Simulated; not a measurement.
The same redistribution along the group Mg, Zn, Cd.

Computed with an electronic-structure code on PBE0-D4/def2-TZVP structures; ΔE is electronic, products minus reactants. CBS: MP2 limit from def2 TZ/QZ plus the TZ coupled-cluster correction, frozen cores. Functionals use def2-TZVPP. Elements past krypton have def2 core potentials. For Cd, Mg outer-core shells are correlated without core-valence functions, which leaves a few kJ/mol of doubt a bond. Scalar relativity is left out up to krypton. Each species was taken in one conformer, which may not be the lowest.

```tsv
reaction	PBE-D4 (kcal/mol)
`C[CH2][Mg][CH2]C` + `FC1=C[SiH2]1` → `C[CH2][Mg][F]` + `CCC1=C[SiH2]1`	-63.7
`C[CH2][Zn][CH2]C` + `FC1=C[SiH2]1` → `C[CH2][Zn][F]` + `CCC1=C[SiH2]1`	-40.5
`C[CH2][Cd][CH2]C` + `FC1=C[SiH2]1` → `C[CH2][Cd][F]` + `CCC1=C[SiH2]1`	-35.6
```

(1) Give the CCSD(T)/CBS values in the same order. (Estimate.)

Largest T1 diagnostic: 0.015, for `C[CH2][Zn][F]`.

## Answers

(1) The calculation gave: -68.6, -45.8, -39.1 kcal/mol.

Wall times of runs on species here: PBE0-D4/def2-TZVP vibrational analysis (7 runs), 38 s to 3.1 min each. They ran on 2 to 4 threads of various AMD EPYC and Arm Neoverse processors (where recorded), plus one NVIDIA H100 GPU for 3 of the runs. Some shared hosts and GPUs; development build.
